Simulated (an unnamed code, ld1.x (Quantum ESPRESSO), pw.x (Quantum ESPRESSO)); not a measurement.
Equation-of-state test of one PAW potential (Ru)

Ru, PAW, made with ld1.x (Quantum ESPRESSO) 7.5 (PBE, scalar-relativistic). Core [Ar] 3d10, reference 4s2 4p6 4d7 5s0 5p0 (charge +1). Waves: 4s (bound): rcut 1.30, rcutus 1.50 bohr; 5s (bound, empty): rcut 1.30, rcutus 1.50 bohr; 4p (bound): rcut 1.70, rcutus 1.80 bohr; 5p (bound, empty): rcut 1.70, rcutus 1.80 bohr; 4d (bound): rcut 1.70, rcutus 2.00 bohr; 4d channel at -0.35 Ry: rcut 1.70, rcutus 2.00 bohr. Local part: all-electron potential smoothed inside 1.75 bohr (lloc = -2). Core correction: Bessel-smoothed model core inside 1.18 bohr. Augmentation charge: BESSEL, radius 1.45 bohr.

Crystal test: bcc Ru in pw.x 7.5, no spin, 15³ k-points, Fermi–Dirac smearing 0.01 Ry, cutoffs 60/480 Ry. The reference is all-electron LAPW (unnamed code) with the same functional, mesh and smearing; V0 and B0 come from Birch–Murnaghan fits to the pressures at five volumes. Errors are pseudo minus all-electron; Δ is the rms difference of the E(V) curves that follow from these fits, minima aligned, over ±6 % about the mean V0. Mesh and smearing are coarse, so the numbers serve the comparison and aren't converged zero-temperature values; the lattice is a test structure that the element need not adopt.

All-electron: a0 = 3.056 Å (V0 = 14.28 Å³/atom), B0 = 274.2 GPa.

Question: How far does the potential miss the all-electron equation of state?

Answer: mean pressure error (GPa): +1.84; a0 (Å): 3.063; a0 error (%): +0.21; B0 error (%): +0.4; Δ (meV/atom): 5.5.

| V (Å³/atom) | P all-electron (GPa) | P pseudo (GPa) |
| --- | --- | --- |
| 13.482 | 18.03 | 20.40 |
| 13.837 | 9.23 | 11.30 |
| 14.192 | 1.63 | 3.45 |
| 14.547 | -4.93 | -3.35 |
| 14.902 | -10.59 | -9.22 |

Question: At the middle volume, how do free energy and pressure move when the wave cutoff is lowered (ecutrho held at 480 Ry)?

Answer:

```csv
cutoff (Ry),shift of F (meV/atom),shift of P (GPa)
27,+577.8,-9.70
36,+136.1,-6.47
48,+11.2,+0.21
```

The run at the middle volume (120 k-points, 28 iterations) took about 56 s on one core of a shared host (Neoverse-V1, 32 threads, 247 GiB, load 14).
